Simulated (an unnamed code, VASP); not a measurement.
## Two plane-wave programs on SnS

INCAR

```
SYSTEM = SnS
PREC     = Accurate       ! precision mode
ENCUT    = 520            ! plane-wave cutoff, eV
EDIFF    = 1E-6           ! SCF threshold, eV
ISMEAR   = -1             ! smearing method
SIGMA    = 0.05           ! smearing width, eV
LREAL    = .FALSE.        ! projectors in reciprocal space
LASPH    = .TRUE.         ! aspherical terms in the spheres
NELM     = 60             ! most SCF steps
ALGO     = Normal         ! electronic algorithm
ISIF     = 2              ! what is computed and relaxed
LWAVE    = .FALSE.        ! write WAVECAR
LCHARG   = .FALSE.        ! write CHGCAR
MAGMOM   = 0 0 0 0 0 0    ! initial moments
LORBIT   = 11             ! projections on sites
LSORBIT  = .TRUE.         ! spin-orbit coupling
GGA_COMPAT= .FALSE.      
GGA      = PS             ! functional
```

File KPOINTS:

```
Automatic mesh
0
G
  6 6 5
  0 0 0
```

The input POSCAR:

```
SnS
1.0
    2.2852300000     -2.7595200000      0.0000000000
    2.2852300000      2.7595200000      0.0000000000
    0.0000000000      0.0000000000      3.6137600000
Sn S
1 1
Direct
    0.0000000000      0.0000000000      0.0000000000
    0.5000000000      0.5000000000      0.5000000000
```

Contents of KPOINTS_OPT:

```
path GXSRAZGYX1A1TY,ZT
20
line-mode
reciprocal
 0.0000000000  0.0000000000  0.0000000000  G
 0.4214481290  0.4214481290  0.0000000000  X

 0.4214481290  0.4214481290  0.0000000000  X
 0.0000000000  0.5000000000  0.0000000000  S

 0.0000000000  0.5000000000  0.0000000000  S
 0.0000000000  0.5000000000  0.5000000000  R

 0.0000000000  0.5000000000  0.5000000000  R
 0.4214481290  0.4214481290  0.5000000000  A

 0.4214481290  0.4214481290  0.5000000000  A
 0.0000000000  0.0000000000  0.5000000000  Z

 0.0000000000  0.0000000000  0.5000000000  Z
 0.0000000000  0.0000000000  0.0000000000  G

 0.0000000000  0.0000000000  0.0000000000  G
-0.5000000000  0.5000000000  0.0000000000  Y

-0.5000000000  0.5000000000  0.0000000000  Y
-0.4214481290  0.5785518710  0.0000000000  X1

-0.4214481290  0.5785518710  0.0000000000  X1
-0.4214481290  0.5785518710  0.5000000000  A1

-0.4214481290  0.5785518710  0.5000000000  A1
-0.5000000000  0.5000000000  0.5000000000  T

-0.5000000000  0.5000000000  0.5000000000  T
-0.5000000000  0.5000000000  0.0000000000  Y

 0.0000000000  0.0000000000  0.5000000000  Z
-0.5000000000  0.5000000000  0.5000000000  T
```

Contents of input.yaml:

```yaml
crystal:
  lattice:
    - [2.28523, -2.75952, 0.0]
    - [2.28523, 2.75952, 0.0]
    - [0.0, 0.0, 3.61376]
  atoms:
    - { symbol: Sn, position: [0.0, 0.0, 0.0] }
    - { symbol: S, position: [0.5, 0.5, 0.5] }
hamiltonian:
  xc: pbesol
  pseudopotentials: { kind: paw_fr }
magnetization:
  noncollinear: true
  spin_orbit: true
kpoints:
  mp_grid: { grid: [6, 6, 5] }
  band_path:
    path:
      - [[0.0, 0.0, 0.0], [0.421448129, 0.421448129, 0.0], [0.0, 0.5, 0.0], [0.0, 0.5, 0.5], [0.421448129, 0.421448129, 0.5], [0.0, 0.0, 0.5], [0.0, 0.0, 0.0], [-0.5, 0.5, 0.0], [-0.421448129, 0.578551871, 0.0], [-0.421448129, 0.578551871, 0.5], [-0.5, 0.5, 0.5], [-0.5, 0.5, 0.0]]
      - [[0.0, 0.0, 0.5], [-0.5, 0.5, 0.5]]
    npoints: 14
scf:
  occupations: { method: fermi_dirac, width: 0.05 }
  n_extra_bands: 6
output:
  forces: true
  stress: true
  eigenvalues: true
  fatbands: false
```

The cell was built by a generator and needn't be a form met in nature.

Alike in both runs: task band structure; functional PBEsol; k mesh 6 × 6 × 5; occupations fermi-dirac, width 0.05 eV; spin-orbit coupling, no magnetisation.

```csv
,VASP,unnamed code
version,VASP 6.6.1,unnamed code
potentials or method,"VASP PAW PBE potentials, release 64 (Sn_d, S)",unnamed-code PAW
plane-wave cutoff (eV),520,420
valence electrons in the cell,20,20
```

The unnamed code gave:

```
gap on the k mesh at the Fermi level (eV)       : none
pressure (GPa)                                  : -3.6
largest component of the traceless stress (GPa) : 0.81
```

Task: Estimate VASP's values.

Result: gap on the k mesh at the Fermi level (eV): none; pressure (GPa): -3.6; largest component of the traceless stress (GPa): 0.79.

A gap of «none» marks a metal or a gap that the smearing closes.

Caveats: the PAW data sets were made with another functional, which shifts forces and pressure a little (VASP); the PAW data sets come from PBE, with cores solved anew for the run's functional, which leaves a small shift of forces and pressure (unnamed code).

How long it took:

|  | VASP | unnamed code |
| --- | --- | --- |
| wall time | not given | 12 s |
| run on | 1 core | 2 threads |
| processor | Intel Xeon 6975P-C (Granite Rapids) | Arm Neoverse V2 |
| launch command | `mpirun -np 1 vasp_ncl > vasp.out` | `dft run input.yaml --threads 2 --pin off --max-ram 5632MiB --backend cpu --events-out ev --progress --plain --runs-dir out` |

Each time is that of a single run on a host shared with other jobs, which can slow it. A time includes anything else that the run computed. The unnamed code was a development build. These times show the scale of the cost.
